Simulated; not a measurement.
LaP (rocksalt structure): what the numbers say

**The experiment.** The Crystallography Open Database holds a cell as deposited of cubic LaP (space group Fm-3m), temperature not stated (1991): a = 6.025 Å, 27.34 Å³/atom.

Method: r²SCAN, scalar-relativistic; no spin polarisation; PAW, 500 eV, 10×10×10 k-mesh, Gaussian smearing of 0.05 eV. The datasets are the program's generated set soft_2.

The start was a prototype's sites filled with these elements; the Crystallography Open Database holds the compound in this structure.

The relaxed structure (symmetry read at 0.01 Å). Symmetry: Fm-3m, No. 225, cubic system. The conventional cell has a = 6.072 Å, b = 6.072 Å, c = 6.072 Å, α = 90.00°, β = 90.00°, γ = 90.00°. Around La (site symmetry m-3m) lie 6 P at 3.04 Å. P (site symmetry m-3m) has 6 La at 3.04 Å as nearest neighbours. (Shells end 15 % past the nearest neighbour.)

Results at this level of theory:

```
Volume                                                : 27.98 Å³/atom
Band gap                                              : 0.11 eV (close to the smearing width)
Smallest direct gap                                   : 0.35 eV
Bader charges                                         : La 1.73; P -1.73 e
f electrons (orthogonalised atomic orbitals)          : La 0.18
Formation energy from the elements (0 K, uncorrected) : -1.82 eV/atom
Bulk modulus (Birch–Murnaghan)                        : 76 GPa
Pressure derivative B0′                               : 3.9
Shear modulus (Hill)                                  : 48 GPa
Young's modulus                                       : 118 GPa
Poisson's ratio                                       : 0.24
Elastically stable                                    : yes
```

Formal charges La³⁺, P³⁻ balance and leave closed shells on every ion, so a band insulator is expected, and the gap is 0.11 eV (close to the smearing width).

Bader charges against formal ones: La +1.73 (+3), P −1.73 (−3). The cations give up 58 % of the formal charge; Bader charges stay under formal ones because the anions' density reaches into the cations' basins, the more so the higher the formal charge and the softer the anion.

Problem. How stiff is it, in energy terms?

Solution. B0·V0 = 75.9 GPa × 27.98 Å³ = 13.26 eV/atom sets the scale: near the minimum ΔE ≈ ½ B0 V0 x², with x = V/V0 − 1, and a pressure of 0.8 GPa squeezes the volume by about 1 %. At the ends of the curve: x = −4.0 % predicts 10.6 meV/atom and the run gives 11.4; x = +7.0 % predicts 32.5 meV/atom and the run gives 29.1. The lopsidedness is anharmonic: atoms resist being pushed together more than being pulled apart.

Problem. Which Debye temperature follows from the elastic moduli?

Solution. K = 76 GPa and G = 48 GPa (Hill). With a density of 5.041 g/cm³ (mean mass 84.9 u, 27.98 Å³/atom), K = 76.0 and G = 47.6 GPa from the unrounded constants, v_l = √((K + 4G/3)/ρ) = 5260 m/s and v_t = √(G/ρ) = 3070 m/s. The mean [(1/v_l³ + 2/v_t³)/3]^(−1/3) is 3410 m/s, and θ_D = (ħ/k_B)(6π²/V)^(1/3) v_m ≈ 330 K, with V the volume an atom.

**Comparison.** The computed cell (6.072 Å, 27.98 Å³/atom) differs from the database's by +2.4 % in volume, about +0.8 % in length. The static lattice lacks zero-point motion and thermal expansion, roughly 0.6 to 1.5 % in volume at 300 K (room temperature assumed) by Grüneisen's rule, γ·3k_BT/(B0·V0) with γ of 1 to 2.5, so this level's own overestimate is larger than the figure, nearer 2.9 to 3.8 %.

No spin–orbit coupling, a notable omission for heavy elements.

Wall-clock times with 2 atoms in the input, where recorded: r2SCAN single point (6 runs), 0.99 to 4.9 s each; r2SCAN elastic-constant run, 11 s. They ran on 2 threads of AMD EPYC 9R45 (Zen 5). Launch command: `dft run input.yaml --threads 2 --pin off --max-ram 3072MiB --backend cpu --events-out ev --progress --plain --runs-dir out`. The times give a sense of scale, and aren't a controlled comparison. The hosts were shared, and the program was a development build.
